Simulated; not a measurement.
Co$_{2}$C, a known structure type with other elements, at an estimated volume

```xyz
6
Lattice="4.6208 0.0000 0.0000 0.0000 4.1795 0.0000 0.0000 0.0000 2.7743" Properties=species:S:1:pos:R:3 pbc="T T T"
Co    3.0440    1.0572    0.0000
Co    1.5769    3.1223    0.0000
Co    0.7336    1.0325    1.3871
Co    3.8873    3.1469    1.3871
C     0.0000    0.0000    0.0000
C     2.3104    2.0897    1.3871
```

Method: PBE, no spin polarisation; PAW, plane waves to 420 eV, 7×7×11 Γ-centred mesh, fermi-dirac occupations (width 0.0245 eV), atoms fixed.

Formation energy: 0.14 eV an atom against the elements' usual phases (free molecules for gases, crystals otherwise, with no correction for O₂ or N₂), so at this geometry it isn't bound against them. Relaxing would lower it.
Contacts: Co–C at 1.88 Å: least valence density 0.89 e/Å³ and ELF 0.40 there. These are pseudo-fields; inside the PAW spheres they differ from the all-electron ones.
Stress: The pressure is 5.5 GPa (compression positive), so with the atoms held at these fractions the cell would first expand. The principal stresses -4.3, 9.8, 10.9 GPa differ, so its shape would change too.
Electronic structure: It is a metal, with about 7.9 states/eV a cell as the mean within 0.25 eV of the Fermi level, mostly Co d (95 %).
Forces: The largest is on Co1 (and as large on other atoms): 0.24 eV/Å, components (-0.14, 0.19, 0.00). It makes 48° with the line to a nearest neighbour, C6 at 1.88 Å.

Origin: a known structure type with other elements, at an estimated volume, so it need not be a known compound. Caveats: no spin polarisation, so a magnetic state may lie lower.

Cost: the run behind this (6 atoms in its input) took 65 s on one thread (processor not recorded). The program was a development build.
